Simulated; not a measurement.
# Notes on MgSiO₃

```
CELL_PARAMETERS angstrom
2.44674 4.23788 0.00000
-2.44674 4.23788 0.00000
-2.44674 1.41263 4.54016
ATOMIC_POSITIONS crystal
Mg 0.35900 0.28200 0.07700
Mg 0.64100 0.71800 0.92300
Si 0.15363 0.69274 0.46089
Si 0.84637 0.30726 0.53911
O 0.56060 0.22310 0.73080
O 0.21630 0.82980 0.73080
O 0.95390 0.48550 0.73080
O 0.43940 0.77690 0.26920
O 0.78370 0.17020 0.26920
O 0.04610 0.51450 0.26920
```

Single point with r2SCAN, no spin polarisation. Cutoff 500 eV, PAW datasets, 6×6×6 Γ-centred k mesh, fermi-dirac filling (width 0.1 eV).

Question: Where is the largest force?

Answer: The largest is on O9 (and as large on other atoms): 1.94 eV/Å, components (0.98, 0.60, 1.56). It makes 38° with the line to a nearest neighbour, Si3 at 1.83 Å, pointing towards it.

Question: Is the cell too large or too small?

Answer: The pressure is -18.6 GPa (compression positive), so with the atoms held at these fractions the cell would first shrink; the forces are large, so a full relaxation may end otherwise. The principal stresses -20.1, -20.1, -15.8 GPa differ, so its shape would change too.

Question: How is the charge shared?

Answer: Bader charges in e: Mg +1.76, Si +3.24, O -1.67. In the mean Si gives up most and O takes most.

Question: Is it stable against the elements?

Answer: -2.88 eV an atom against the elements' usual phases (free molecules for gases, crystals otherwise, with no correction for O₂ or N₂), so it is bound against them; other compounds may still compete. Relaxing would lower it.

Question: Metal or insulator? Give the gap.

Answer: The gap is 5.84 eV, indirect (the least direct gap found is 5.85 eV).

Origin: a known structure type with other elements, at an estimated volume, so it need not be a known compound. Caveats: atoms or cell far from equilibrium.

Timing: the run behind this (10 atoms in its input) took 71 s (wall time) on one thread (processor not recorded). The program was a development build.
